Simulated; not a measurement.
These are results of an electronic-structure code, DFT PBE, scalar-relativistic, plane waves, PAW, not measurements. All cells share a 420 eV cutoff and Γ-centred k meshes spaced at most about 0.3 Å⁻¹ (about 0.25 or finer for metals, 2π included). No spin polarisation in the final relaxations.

Temperature and zero-point effects are left out.

Compare these two cells of TlPb2, each relaxed at this level.

A.

```
Tl Pb
1.0
     0.00000    3.76470    3.76470
     3.76470    0.00000    3.76470
     3.76470    3.76470    0.00000
Tl Pb
1 2
Direct
  0.00000 0.00000 0.00000
  0.25000 0.25000 0.25000
  0.75000 0.75000 0.75000
```

B.

```
Tl Pb
1.0
     5.71208    0.00000    0.00000
    -2.85604    4.94681    0.00000
     0.00000    0.00000    3.40519
Tl Pb
1 2
Direct
  0.00000 0.00000 0.00000
  0.33333 0.66667 0.50000
  0.66667 0.33333 0.50000
```

Question: Which would you expect to be lower, and how large is the difference?

Answer: B is lower, by 122 meV/atom. A has the fluorite type, space group Fm-3m (No. 225), 35.6 Å³/atom and no gap on its mesh; B has space group P6/mmm (No. 191), 32.1 Å³/atom and no gap. Counting all near atoms (those within 1.25 times the shortest distance at each site; a plus sign parts nearer from farther groups), A has Tl 8, Pb 4+6 and B has Tl 14, Pb 11. The denser one is the lower, and pressure would at first widen the difference. Both come from invented guesses. A third cell relaxed alike, in R-3m, lies 28 meV/atom below the lower of the two.

These runs have no spin–orbit coupling, which can matter for Pb and Tl. Cells relaxed within their symmetry can be saddle points.

Cost: 3 of the runs behind this (PBE cell relaxation; inputs of 3 atoms) needed 19 s to 3.8 min of wall time each, on one thread of Arm Neoverse V2. Launch command: `dft run input.yaml --threads 1 --pin off --max-ram 2560MiB --backend cpu --events-out ev --progress --plain --runs-dir out`. The hosts were shared, and the program was a development build.
